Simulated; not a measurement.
**Sn started on a Sr site and Sr started on a Ti site, 3.37 Å apart on the ideal sites in cubic perovskite SrTiO3, 40 atoms, charge 0**

All numbers come from an electronic-structure code (PAW, plane waves, no spin–orbit coupling) at the single k point (¼, ¼, ¼) without its symmetry partners. The atoms were relaxed with PBEsol in a fixed cell; other functionals are single points on those atoms unless said otherwise. The valence top and gap of the host come from its small cell on a dense mesh, with the band extrema sought between the mesh points, lined up by the mean potential, PBEsol gap 1.85 eV, r²SCAN gap 2.29 eV.

Cell: a = 7.783 Å, b = 7.783 Å, c = 7.783 Å, α = 90.00°, β = 90.00°, γ = 90.00°.

Nearest atoms after relaxation, from the placed atom (for vacancies from the middle of the vacant sites): O at 2.01 Å, O at 2.06 Å, O at 2.07 Å, O at 2.09 Å, O at 2.28 Å, O at 2.46 Å, O at 2.99 Å, O at 3.01 Å.

Chemical potentials μ are those of reference phases of the elements at zero temperature by the same functional (the usual solids, diamond for C, grey Sn, and the molecules H2, N2, O2, F2, Cl2, Br2 and S8).

| functional | E(defect) − E(host) − Σ nμ + q·E_VBM (eV) | monopole (eV) | alignment (eV) | formation energy at E_F = VBM (eV) | moment (μB) | wall time, shared host |
| --- | --- | --- | --- | --- | --- | --- |
| PBEsol | 9.98 | 0.00 | 0.00 | 9.98 | 0 (no spin) | 2.1 min on NVIDIA H100 (relaxation) |
| r²SCAN | 11.09 | 0.00 | 0.00 | 11.09 | 0 (no spin) | 38 s on 2 threads of EPYC 7R13 |

r²SCAN one-electron levels near the gap (the ten most localised at most), from the host's valence top:

```csv
level (eV),spin,filling,atoms sharing it,element of the atom with most weight
-0.27,both,2.00,13.7,spread
-0.24,both,2.00,9.8,O
-0.16,both,2.00,10.3,O
```

All elements are taken at their own reference at once; growth conditions shift these energies, within the limits that competing phases set.

The ideal cubic host may itself distort, and that gain is in these energies.

One k point and a cell of this size can leave errors of several tenths of an eV in such numbers.

Both functionals give this arrangement a large formation energy, 9.98 eV with PBEsol and 11.09 eV with r²SCAN. In net composition it is simply Sn replacing Ti, with Sr displaced onto the Ti site. Part of the cost therefore reflects the stronger affinity of Ti for oxygen compared with Sn, and part probably comes from forcing the large Sr²⁺ ion into a small octahedral site.

The charge balance suggests Sn⁴⁺: its two extra donated electrons compensate the double acceptor formed by Sr²⁺ in place of Ti⁴⁺. The four shortest Sn–O distances, 2.01 to 2.09 Å, fit this assignment, since Sn²⁺ with its 5s lone pair would normally occupy a roomier, more lopsided site. The absence of any listed gap level is also consistent with internal compensation, though it doesn't by itself establish the oxidation state. Without the energy of Sn placed directly on the Ti site, the penalty for the cation rearrangement can't be separated from that of the substitution.
